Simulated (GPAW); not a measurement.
CuO:

```
Cu O
1.0
     3.42205    0.00000    0.00000
     0.00000    3.42205    0.00000
     0.00000    0.00000    4.26046
Cu O
2 2
Direct
  0.00000 0.50000 0.00000
  0.50000 0.00000 0.50000
  0.00000 0.00000 0.25000
  0.00000 0.00000 0.75000
```

Measurements of this composition are mostly on another form, of space group No. 15.

Base run:

* Program: GPAW 26.7.0
* Functional: r2SCAN
* Potentials or basis: GPAW PAW data sets (gpaw-data 1.2.1)
* Cutoff: 800 eV
* Basis: pw
* k mesh: 6 × 6 × 5
* Occupations: fermi-dirac, width 0.05 eV
* Spin: no spin polarisation
* Hubbard terms: Cu d U = 1 eV

Its results: band gap on the k mesh none (metal or under the smearing width); pressure -6.3 GPa.

Problem. The run is repeated on the same cell with these changes: hubbard terms from Cu d U = 1 eV to Cu d U = 5 eV. What comes out?

Solution. Band gap on the k mesh none (metal or under the smearing width); pressure -5.7 GPa.

Caveats: with this Cu data set, volumes or pressures lay over 1.5 % or 2 GPa off other programs in two to four cells of ten; the PAW data sets were made with another functional, which shifts forces and pressure a little; the run has no spin polarisation; U without spin polarisation on a metal has little footing.

Not every run made on this cell is shown here.

Cost: one of the runs behind this, the r2SCAN+U single point (4 atoms in its input), took 4.7 min of wall time on one thread of Arm Neoverse V1. The host was shared with other jobs, which can slow a run.
